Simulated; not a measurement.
# BiTeI: properties at the relaxed cell

An exercise on one series of results from a longer session: the logs are not shown, and one member is left open.

Program: an electronic-structure code. Level of theory: DFT PBE, scalar-relativistic, plane waves, PAW. These are calculated values, not measurements.

1 further run of the same task is left out (set aside as unsound or not needed).

## Starting point

Symmetry: P3m1, No. 156, trigonal system. The conventional cell has a = 4.426 Å, b = 4.426 Å, c = 7.583 Å, α = 90.00°, β = 90.00°, γ = 120.00°. Around Bi (site symmetry 3m) lie 3 Te at 3.07 Å and 3 I at 3.30 Å. Te (site symmetry 3m) has 3 Bi at 3.07 Å as nearest neighbours. I (site symmetry 3m) is surrounded by 3 Bi at 3.30 Å.

Coordinates:

```cif
data_structure
_symmetry_space_group_name_H-M 'P3m1'
_symmetry_Int_Tables_number 156
_cell_length_a 4.4263
_cell_length_b 4.4263
_cell_length_c 7.5827
_cell_angle_alpha 90.000
_cell_angle_beta 90.000
_cell_angle_gamma 120.000
_cell_volume 128.66
loop_
_atom_site_label
_atom_site_type_symbol
_atom_site_symmetry_multiplicity
_atom_site_Wyckoff_symbol
_atom_site_fract_x
_atom_site_fract_y
_atom_site_fract_z
_atom_site_occupancy
Bi1 Bi 1 a 0.00000 0.00000 0.92292 1
Te1 Te 1 c 0.66667 0.33333 0.69868 1
I1 I 1 b 0.33333 0.66667 0.19770 1
```

It goes back to an entry of the Materials Project.

It is the result of an earlier relaxation at this level (volume 42.89 Å³/atom; gap on the mesh: 1.34 eV).

Set-up of the first run:

input.yaml

```yaml
crystal:
  lattice:
    - [4.4263422641, 0.0, 0.0]
    - [-2.2131711321, 3.8333248465, 0.0]
    - [0.0, 0.0, 7.582662654]
  atoms:
    - { symbol: Bi, position: [0.0, 0.0, 0.9229218509] }
    - { symbol: Te, position: [0.6666666667, 0.3333333333, 0.6986813592] }
    - { symbol: I, position: [0.3333333333, 0.6666666667, 0.1976967799] }
basis:
  ecutwfc: 420
kpoints:
  mp_grid: { grid: [9, 9, 4] }
hamiltonian:
  xc: pbesol
scf:
  occupations: { method: gaussian, width: 0.02 }
output:
  forces: true
  stress: true
  eigenvalues: true
relax:
  adjacent_minimum: "off"
  f_tol: 0.005
  max_steps: 50
  cell: { stress_tol: 0.05 }
```

Command:

```sh
$ dft run input.yaml --threads 2 --pin off --max-ram 5120MiB --backend cpu --events-out ev --progress --plain --runs-dir out
```

Steps of the session up to this table: The cell under PBEsol; Relaxing with PBE+D3(BJ); The cell under LDA.

One table of the session follows, with a row left open; its other results are not shown here.

```
functional  a (Å)  b (Å)  c (Å)  volume (Å³/atom)  gap on the mesh (eV)
       PBE  4.426  4.426  7.583             42.89                  1.34
    PBEsol      ?      ?      ?                 ?                     ?
PBE+D3(BJ)  4.343  4.343  6.830             37.19                  1.15
       LDA  4.299  4.299  6.686             35.66                  1.02
```

Estimate the missing values for PBEsol.

As computed: a (Å): 4.337; b (Å): 4.337; c (Å): 6.878; volume (Å³/atom): 37.34; gap on the mesh (eV): 1.15. In the column «a (Å)» it lies between LDA (4.299) and PBE+D3(BJ) (4.343).

The volumes rise in the order LDA, PBE+D3(BJ), PBEsol, PBE, over 20.3 %. These runs have no spin-orbit coupling; with Bi, I, Te it would split and shift bands. Layers here are held mostly by dispersion, which the runs without a D3 or D4 term lack, so their spacing and the stiffness across them are unreliable there.

Wall times with 3 atoms in the input, where recorded: LDA cell relaxation, 29 s; PBE+D3(BJ) cell relaxation, 32 s; PBE cell relaxation, 34 s; PBEsol cell relaxation, 37 s. They ran on 2 threads of Intel Xeon 6975P-C (Granite Rapids). Each time covers all that its run computed. The hosts were shared, so the times are rough. The program was a development build.
